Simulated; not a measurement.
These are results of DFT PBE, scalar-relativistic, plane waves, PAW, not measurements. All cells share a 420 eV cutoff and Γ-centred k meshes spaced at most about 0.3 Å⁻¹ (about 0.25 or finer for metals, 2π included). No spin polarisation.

All energies are static (0 K, no zero-point motion).

Two forms of ScSi₄O were relaxed alike.

A.

```
Sc Si O
1.0
     4.80894    0.00000    0.00000
    -2.40447    4.16467    0.00000
     0.00000    0.00000    4.66334
Sc Si O
1 4 1
Direct
  0.00000 0.00000 0.50000
  0.33333 0.66667 0.00000
  0.66667 0.33333 0.00000
  0.33333 0.66667 0.50000
  0.66667 0.33333 0.50000
  0.00000 0.00000 0.00000
```

B.

```
Sc Si O
1.0
     2.53200   -5.32197    0.00000
     2.53200    5.32197    0.00000
     0.00000    0.00000    3.40329
Sc Si O
1 4 1
Direct
  0.00000 0.00000 0.00000
  0.62140 0.37860 0.00000
  0.37860 0.62140 0.00000
  0.50000 0.00000 0.50000
  0.00000 0.50000 0.50000
  0.50000 0.50000 0.50000
```

Question: Which form is favoured at zero pressure, and by what margin per atom?

Answer: A is lower, by 80 meV/atom. A has space group P6/mmm (No. 191), 15.6 Å³/atom and no gap on its mesh; B has space group Cmmm (No. 65), 15.3 Å³/atom and no gap. Counting Sc or Si atoms around O (for each partner element, those within 1.25 times its shortest distance or 1.15 times the sum of covalent radii, where it is the nearest in units of that sum or under 1.3; the shortest distance is added where it exceeds 1.18 times the sum of covalent radii), A has O 2 and B has O 8 from 2.1 Å. A holds Si–Si chains (shortest 2.33 Å); B holds Si–Si bonds in all directions (shortest 2.52 Å). Both come from invented guesses.

A magnetic state wasn't ruled out in cells without spin, among them P6/mmm, Cmmm. Cells relaxed within their symmetry can be saddle points.
